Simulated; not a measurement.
Input

```yaml
crystal:
  lattice:
    - [4.0562702462, 0.0, 0.0]
    - [-2.0281351231, 3.5128330778, 0.0]
    - [0.0, 0.0, 2.4864936609]
  atoms:
    - { symbol: Cu, position: [0.0, 0.0, 0.0] }
    - { symbol: Cu, position: [0.3333333333, 0.6666666667, 0.5] }
    - { symbol: Cu, position: [0.6666666667, 0.3333333333, 0.5] }
hamiltonian:
  xc: pbe
  pseudopotentials:
    kind: paw
    paw:
      Cu: "pseudopotentials/Cu.paw"
basis:
  ecutwfc: 420
  fft_grid_basis: typed
kpoints:
  mp_grid: { grid: [9, 9, 13], shift: [0, 0, 0] }
magnetization:
  spin_polarized: false
scf:
  occupations: { method: fermi_dirac, width: 0.1 }
relax:
  max_steps: 60
  f_tol: 0.01
  cell: {}
```

Output

```
Engine: dft, x86_64-unknown-linux-gnu
Pseudopotentials: kind: paw
Pseudopotential: Cu, paw, valence charge 19, recommended cutoff 420 eV (normal) 
Functional definition: PBE
  parameter kappa = 0.804
  parameter beta = 0.06672455060314922
  exchange = pbe_x(kappa = kappa, mu = beta*pi^2/3)
  correlation = pbe_c(beta = beta)
Crystal: 3 atoms, lattice volume = 35.430 Å³
Basis set: ecut = 420 eV, 681 PW (Γ), exchange–correlation on 60×60×36 points (8 copies of the dense FFT grid, shifted against one another)
Bands: 35, of which v1, the nominal top of the filled ones, is band 29 counted from 1 (28 counted from 0)
Symmetry: 24 space group operations
Space group: P6/mmm (ITA 191), of the structure as read, at distance tolerance 3.3e-5 Å
k-points: 84 of 1053
Non-local potential: Cu, projectors of the file, l = 0: 3, l = 1: 2, l = 2: 3, l = 3: 1
PAW form: soft (Blöchl's): semilocal exchange-correlation on the pseudo side does not see the compensation charge
PAW one-centre angular grid: Cu, 590 points (default); XC on 64 Gauss nodes
Initial density: superposition of atomic densities (neutral atoms: chi_scale 0, normalization atom), corrected by the library's trained network
Initial wavefunctions: pseudopotential atomic-orbital guess
Functional: x = pbe(κ = 0.804, μ = 0.2195149727645171), c = pbe(β = 0.06672455060314922)
SCF iter   1: F=—  HF=-19875.282713 eV  |F-HF|=—  |Δ(HF+E_count)|=         —  Δρ=2.23e-3  dr2=1.03e-3  ethr=1.77e-3  ⟨swp⟩=5.3  Hψ=9875  notcnv=0  defer=27
SCF iter   2: F=—  HF=-19875.283171 eV  |F-HF|=—  |Δ(HF+E_count)|=   4.57e-4  Δρ=1.26e-3  dr2=3.69e-4  ethr=1.81e-6  ⟨swp⟩=2.1  Hψ=5882  notcnv=0  defer=28
SCF iter   3: F=—  HF=-19875.283241 eV  |F-HF|=—  |Δ(HF+E_count)|=   6.97e-5  Δρ=5.51e-4  dr2=5.61e-5  ethr=6.47e-7  ⟨swp⟩=2.0  Hψ=4200  notcnv=0  defer=28
SCF iter   4: F=—  HF=-19875.283233 eV  |F-HF|=—  |Δ(HF+E_count)|=   7.20e-6  Δρ=5.59e-5  dr2=6.97e-7  ethr=9.85e-8  ⟨swp⟩=2.0  Hψ=4517  notcnv=0  defer=28
iter 5 did not close the SCF: its close was put off for the readings that it lacked (scf_convergence_deferred on its scf_iter line)
SCF iter   5: F=-19875.283233 eV  HF=-19875.283233 eV  |F-HF|=3.73e-8  |Δ(HF+E_count)|=   9.31e-8  Δρ=1.39e-5  dr2=1.46e-8  ethr=1.22e-9  ⟨swp⟩=2.0  Hψ=4441  notcnv=0  defer=28
SCF iter   6: F=-19875.283233 eV  HF=-19875.283233 eV  |F-HF|=1.41e-9  |Δ(HF+E_count)|=   5.32e-8  Δρ=6.61e-6  dr2=6.81e-9  ethr=2.57e-11  ⟨swp⟩=2.9  Hψ=11226  notcnv=0
SCF 1 converged in 6 iterations: F = -19875.283233 eV  dr2 = 6.81e-9
relax step   1: F+E_penalty+E_count = -19875.28323346 eV  Δ(F+E_penalty+E_count) = +0.000e0 eV  max|allowed force component| = 5.705e-17 eV/Å  Δτ_max = 0.0000 Å  P = +4.592 GPa  Ω = 35.430 Å³  (6 SCF iters, dr2 threshold 1.00e-7 eV, accepted)
...
Initial wavefunctions: pseudopotential atomic-orbital guess (no wavefunctions were taken with the density)
iter 1 solved again at ethr=5.79e-9 eV; its pass at ethr=3.10e-3 eV (dr2=3.30e-6 eV) is discarded
SCF iter   1: F=—  HF=-19875.305648 eV  |F-HF|=—  |Δ(HF+E_count)|=         —  Δρ=5.79e-4  dr2=2.80e-6  ethr=5.79e-9  ⟨swp⟩=3.6  Hψ=19094  notcnv=0
SCF iter   2: F=—  HF=-19875.305916 eV  |F-HF|=—  |Δ(HF+E_count)|=   2.67e-4  Δρ=2.90e-4  dr2=7.78e-7  ethr=4.91e-9  ⟨swp⟩=1.0  Hψ=2994  notcnv=0
SCF iter   3: F=—  HF=-19875.305999 eV  |F-HF|=—  |Δ(HF+E_count)|=   8.33e-5  Δρ=3.22e-5  dr2=9.66e-8  ethr=1.37e-9  ⟨swp⟩=1.7  Hψ=3468  notcnv=0
SCF iter   4: F=—  HF=-19875.305999 eV  |F-HF|=—  |Δ(HF+E_count)|=   5.03e-7  Δρ=2.99e-6  dr2=1.61e-10  ethr=1.70e-10  ⟨swp⟩=2.0  Hψ=4245  notcnv=0
iter 5 did not close the SCF: its close was put off for the readings that it lacked (scf_convergence_deferred on its scf_iter line)
SCF iter   5: F=-19875.305999 eV  HF=-19875.305999 eV  |F-HF|=1.09e-11  |Δ(HF+E_count)|=   8.35e-9  Δρ=2.64e-7  dr2=1.30e-11  ethr=1.00e-12  ⟨swp⟩=1.7  Hψ=3201  notcnv=0
SCF iter   6: F=-19875.305999 eV  HF=-19875.305999 eV  |F-HF|=7.28e-12  |Δ(HF+E_count)|=  1.46e-11  Δρ=8.30e-8  dr2=1.27e-12  ethr=1.00e-12  ⟨swp⟩=4.6  Hψ=13536  notcnv=0
SCF 5 converged in 6 iterations: F = -19875.305999 eV  dr2 = 1.27e-12
relax step   5: F+E_penalty+E_count = -19875.30599944 eV  Δ(F+E_penalty+E_count) = -7.211e-4 eV  max|allowed force component| = 6.476e-17 eV/Å  Δτ_max = 0.0000 Å  P = -0.024 GPa  Ω = 36.543 Å³  stress off target by 3.23e-2 GPa  SCF on the basis re-selected at this cell (its energy is not comparable with the rows above)  (6 SCF iters)
basis re-selected at this cell: Δ(F+E_penalty+E_count) = -7.211e-4 eV, ΔP = -0.021 GPa vs the last step (what re-selecting the basis moved, of the pressure what is left beyond the Pulay correction that the steps carried, after the strain that the cell walked since its last selection, with what the two solves' SCF thresholds leave and, on support functions, any second-order correction that the steps lacked; it is no measure of the basis error at this ecutwfc). This SCF's stress stands 3.23e-2 GPa from its target on what of the cell is left free (relax.cell.stress_tol is 5.00e-2 GPa) and its largest allowed force component is 6.48e-17 eV/Å (relax.f_tol is 1.00e-2 eV/Å): within both
SCF converged after 6 iterations
Free energy (F): -19875.305999 eV
Harris-Foulkes:  -19875.305999 eV  (|F-HF|=7.28e-12)
Internal energy: -19875.274370 eV  (E = F + TS)
E sigma→0 (E₀):  -19875.290185 eV
Entropy (-TS):   -0.031629 eV (-10.543 meV/atom)
Fermi energy:    16.110645 eV
--- Per-component energies (eV) ---
  E_band       = -1110.861782
  E_kinetic    = 899.238052
  E_local      = -12352.222457  (includes V_loc(G=0)·N_el)
  E_nonlocal   = 1171.267513
  E_hartree    = 5437.603401
  E_xc         = -268.016410
  E_vxc        = -345.822959  (∫ρ·V_xc dr)
  E_paw        = -4990.257573  (= ΣΔE_a)
  E_vpaw       = -1358.529722  (= ΣTr[D̂ρ^β])
  E_aug_tail   = 0.000935  (compensation charges beyond the density's cutoff)
  E_ewald      = -9772.887832
  E_smearing   = -0.031629  (= −TS)
  E_closure    = 0.000000  (closes the sum)
  Σ components = -19875.305999   (vs F -19875.305999, Δ=0.00e0)
--- Forces (eV/Å), atoms counted from 1 ---
  atom   1  Cu    -0.00000000    -0.00000000     0.00000000
  atom   2  Cu    -0.00000000     0.00000000     0.00000000
  atom   3  Cu    -0.00000000    -0.00000000    -0.00000000
  max |Σ_I F_I| component: 9.25e-18 eV/Å
--- Stress (GPa, compression-positive) ---
       -0.019761       0.000000      -0.000000
        0.000000      -0.019761      -0.000000
       -0.000000      -0.000000      -0.032301
  P = ⅓ Tr σ = -0.0239 GPa (-0.239 kbar)
--- Relaxed structure (4 steps of the walk, 4 accepted, 1 SCFs on fresh bases) ---
  F+E_penalty+E_count = -19875.30599944 eV   max|allowed force component| = 6.476e-17 eV/Å   (the final SCF, on the basis selected at the relaxed cell)
  cell:  # Å, volume = 36.5429 Å³
    - [4.126180937395191, 0.0, -1.5856920829172739e-34]
    - [-2.0630904686975957, 3.5733775123953238, 9.093400482918617e-19]
    - [-9.720292468235783e-35, 6.436594667596589e-19, 2.4784238216048324]
  atoms:
    - { symbol: Cu, position: [5.808433741518095e-35, 5.710994462204527e-36, 1.344716227614296e-37] }
    - { symbol: Cu, position: [0.33333333333333337, 0.6666666666666667, 0.5] }
    - { symbol: Cu, position: [0.6666666666666667, 0.33333333333333337, 0.5] }
```

Time and hardware: the PBE relaxation behind this (3 atoms in its input) took 42 s (wall time) on one thread (processor not recorded). The program was a development build.
